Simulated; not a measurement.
A generator proposed this cell of CuSn2.

```
Cu Sn
1.0
     3.20845    0.00000    0.00000
    -1.60422    2.77860    0.00000
     0.00000    0.00000   15.46139
Cu Sn
2 4
Cartesian
  0.0000 1.8524 6.4422
  1.6042 0.9262 9.0191
  0.0000 1.8524 11.5960
  0.0000 1.8524 1.2884
  1.6042 0.9262 14.1729
  1.6042 0.9262 3.8653
```

Computed with DFT PBE, scalar-relativistic, plane waves, PAW. Cutoff 420 eV; k points 6×6×1 on the computed 6-atom cell (Γ-centred); Gaussian smearing, width 0.10 eV; no spin polarisation.

Formation energies are uncorrected and refer to the elements' standard structures at the same level. The references include grey tin.

Task: What does a single point on this coarse mesh give?

Result: The pressure is 2.0 GPa (the mean over three directions, positive in compression), the largest force is 1.86 eV/Å, and the energy is +0.47 eV/atom against the elements. The shortest distance is 3.17 Å.

Task: How much does it gain on relaxing, and where does it end?

Result: Relaxing gains about 0.30 eV/atom (the start's value is from the coarse mesh, so the gain is rough) in 21 ionic steps and ends at +0.17 eV/atom on the finer mesh. The symmetry stays P-3m1 (No. 164). The volume per atom shrinks by 0.5 %, from 23.0 to 22.9 Å³. The shortest distance goes from 3.17 Å (Cu–Sn, Cu–Cu and Sn–Sn) to 2.47 Å (Cu–Cu). The ratio c/a of the conventional cell changes by a factor of 0.85. Conventional cell: a = 3.387 Å, c = 13.805 Å. Cu has 3 Cu at 2.47 Å, 3 Sn at 2.73 Å, 6 Cu at 3.39 Å and 1 Sn at 3.42 Å; Sn on its first site has 3 Cu at 2.73 Å, 9 Sn at 3.39–3.48 Å and 1 Cu at 3.42 Å; around Sn on its second site lie 12 Sn at 3.36–3.48 Å.

The last run used a 12×12×4 mesh (in the run's order of axes) for its 6-atom cell and Gaussian smearing of 0.10 eV. The relaxation can't lower the symmetry of the start. A structure relaxed within its symmetry needn't be a true minimum.

Wall time of the runs with 6 atoms in the input, where recorded: PBE single point, 1.7 s; PBE cell relaxation (3 runs), 13 s to 2.2 min each. They ran on one thread of Intel Xeon 6975P-C (Granite Rapids). Launch command: `dft run input.yaml --threads 1 --pin off --max-ram 2560MiB --backend cpu --events-out ev --progress --plain --runs-dir out`. This isn't a like-for-like benchmark. The hosts were shared, and the program was a development build.
